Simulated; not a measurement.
The guess for Sb3S5 was proposed by analogy with related compounds (P-3m1, No. 164). Its size is a guess.

```xyz
8
Lattice="3.8600 0.0000 0.0000 -1.9300 3.3429 0.0000 0.0000 0.0000 15.4000" Properties=species:S:1:pos:R:3 pbc="T T T"
Sb    0.0000    0.0000    7.7000
Sb    0.0000    2.2286    1.6940
Sb    1.9300    1.1143   13.7060
S     1.9300    1.1143    9.2400
S     0.0000    2.2286    6.1600
S     1.9300    1.1143    3.1262
S     0.0000    2.2286   12.2738
S     0.0000    0.0000    0.0000
```

Method: DFT PBE, scalar-relativistic, plane waves, PAW. Cutoff 420 eV, Gaussian smearing, Γ-centred meshes. Cell and atoms relax first on a coarse mesh, the cell is then made exact in the group found at 0.06 to 0.08 Å, and last on a converged mesh; the steps can't lower the symmetry of their start. No spin polarisation.

A guess keeps its type if space group and coordination stay and the shape of the cell changes little (axis ratios within about 15 %, angles within 6°); the volume may change.

Task: Does this structure survive the relaxation?

Result: It keeps its type. The symmetry stays P-3m1 (No. 164). The volume per atom grows by 11.5 %, from 24.8 to 27.7 Å³. The shortest distance goes from 2.65 Å (Sb–S) to 2.67 Å (Sb–S). The ratio c/a of the conventional cell changes by a factor of 1.11. Counting neighbours within 15 % of an atom's shortest distance, the start has S 3/6, Sb 6 and the end S 3/6, Sb 6.

Energies over the elements count from the elements' standard structures at the same level, with no fitted energy shifts.

Task: At what energy does it end?

Result: −0.16 eV/atom. It lies below the elements, which doesn't yet make it stable against other compounds or structures.

The last run used a 12×12×2 mesh (in the run's order of axes) for its 8-atom cell and Gaussian smearing of 0.10 eV. No dispersion correction is applied, so the spacing and binding between layers, chains or molecules are poorly described. Spin–orbit coupling, which can matter for Sb, is left out. An odd number of electrons in the primitive cell allows no gap without spin; a larger cell or a magnetic state could open one. The reference form of S is held partly by dispersion forces, which this level lacks. A later test with randomly moved atoms came back to the same energy, though modes that don't fit the test's cell weren't probed.

In counts of neighbours, a slash parts the counts of unlike sites.

Timing: 3 of the runs behind this (PBE cell relaxation; inputs of 8 atoms) took 40 s to 5.9 min of wall time each, on one thread of Intel Xeon at 2.5 GHz (Skylake/Cascade Lake). Launch command: `dft run input.yaml --threads 1 --pin off --max-ram 2560MiB --backend cpu --events-out ev --progress --plain --runs-dir out`. The hosts were shared, and the program was a development build.
